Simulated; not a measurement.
## Structure relaxation of LiC

Level of theory: DFT PBE, scalar-relativistic, plane waves, PAW. Cutoff 420 eV, Γ-centred k mesh, Gaussian smearing, no spin polarisation in the final step.

The start is a random cell of LiC without symmetry, drawn with lower limits on the distances.

```yaml
crystal:
  lattice:
    - [5.66181, 0.00000, 0.00000]
    - [2.15592, 4.15860, 0.00000]
    - [1.47537, 0.87863, 3.46459]
  atoms:
    - { symbol: Li, position: [0.09501, 0.35459, 0.04665] }
    - { symbol: Li, position: [0.44200, 0.23699, 0.68742] }
    - { symbol: Li, position: [0.12281, 0.62531, 0.51610] }
    - { symbol: C, position: [0.38209, 0.93609, 0.81955] }
    - { symbol: C, position: [0.36883, 0.03542, 0.21714] }
    - { symbol: C, position: [0.85665, 0.62992, 0.48340] }
```

Cell and atoms relax at zero pressure; the relaxation can't lower the symmetry of the start. After a coarse first stage the cell is made exact in the group found at 0.06 Å.

Energies over the elements count from the elements' standard structures at the same level, with no empirical corrections.

Task: Describe the relaxed structure.

Result: It ends in R3m (No. 160). Conventional cell: a = 3.636 Å, c = 16.790 Å. Around Li on Wyckoff site a (1 atom of the primitive cell) lie 4 C at 2.15–2.25 Å and 4 Li at 2.47–2.61 Å; around Li on Wyckoff site a (1 atom of the primitive cell) lie 6 C at 2.16–2.26 Å, 4 Li at 2.61–2.69 Å and 3 C at 2.77 Å; Li on Wyckoff site a (1 atom of the primitive cell) has 1 C at 2.11 Å, 3 C at 2.26 Å, 3 Li at 2.47 Å and 3 Li at 2.69 Å; C on Wyckoff site a (1 atom of the primitive cell) is coordinated by 2 C at 1.31–1.34 Å; C on Wyckoff site a (1 atom of the primitive cell) has 1 C at 1.34 Å.

Space group R3m:H (No. 160). a = 3.636 Å, b = 3.636 Å, c = 16.790 Å, α = 90.00°, β = 90.00°, γ = 120.00°
| atom | site | symmetry | x | y | z |
| --- | --- | --- | --- | --- | --- |
| Li | 3a | 3m | 0.3333 | 0.6667 | 0.2143 |
| Li | 3a | 3m | 0.3333 | 0.6667 | 0.0591 |
| Li | 3a | 3m | 0.6667 | 0.3333 | 0.2921 |
| C | 3a | 3m | 0.6667 | 0.3333 | 0.0884 |
| C | 3a | 3m | 0.6667 | 0.3333 | 0.0088 |
| C | 3a | 3m | 0.6667 | 0.3333 | 0.1667 |

Task: What are its volume, energy, density and gap?

Result: The volume per atom is 10.68 Å³ and the density is 1.47 g/cm³. The energy over the elements is 0.16 eV/atom. The gap on the 12×12×8 mesh is 0 eV (a metal).

The final run used a 12×12×8 mesh on its 6-atom cell and 0.10 eV smearing. The k mesh leaves about 4 meV/atom of noise in metals. Symmetry constrained the relaxation, so the result can be a saddle point.

Cost: 3 runs of about 11 core-minutes in all, on Arm Neoverse V1 (shared hosts).